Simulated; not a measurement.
Input and command of a calculation (plane waves; scalar-relativistic PAW potentials unless the input names others):

```yaml
crystal:
  lattice:
    - [3.0037078133, 1.7341915146, 2.9946829771]
    - [-3.0037078133, 1.7341915146, 2.9946829771]
    - [0.0, -3.4683830292, 2.9946829771]
  atoms:
    - { symbol: Mg, position: [0.5, 0.5, 0.5] }
    - { symbol: Mg, position: [0.0, 0.0, 0.0] }
    - { symbol: Be, position: [0.9574772782, 0.5425227218, 0.75] }
    - { symbol: Be, position: [0.75, 0.9574772782, 0.5425227218] }
    - { symbol: Be, position: [0.5425227218, 0.75, 0.9574772782] }
    - { symbol: Be, position: [0.0425227218, 0.4574772782, 0.25] }
    - { symbol: Be, position: [0.25, 0.0425227218, 0.4574772782] }
    - { symbol: Be, position: [0.4574772782, 0.25, 0.0425227218] }
basis:
  ecutwfc: 420
kpoints:
  mp_grid: { grid: [12, 12, 12] }
hamiltonian:
  xc: pbe
  hubbard: { sites: [{ species: Be, l: f, u_eff: 30.0 }] }
scf:
  occupations: { method: gaussian, width: 0.1 }
  max_iter: 100
output:
  forces: true
  eigenvalues: true
  stress: true
```

```bash
dft run input.yaml --threads 1 --pin off --max-ram 2560MiB --backend cpu --events-out ev --progress --plain --runs-dir out
```

Q: Will this input run?

A: The program refuses it, because of a U on a shell that isn't there (hamiltonian.hubbard: not typed → {"sites": [{"species": "Be", "l": "f", "u_eff": 30.0}]}). Without that key it is accepted.

Abridged log:
```
Error: inconsistent input (hamiltonian.hubbard.sites[].l, hamiltonian.hubbard.sites[].shell): the file of Be doesn't list 4f, and it can't be added: PBE doesn't bind the shell 4f of the free atom, whose level lies at +1.11 eV. Type an atom or ion with it (hamiltonian.pseudopotentials.projection_atoms), take another file or name another shell
```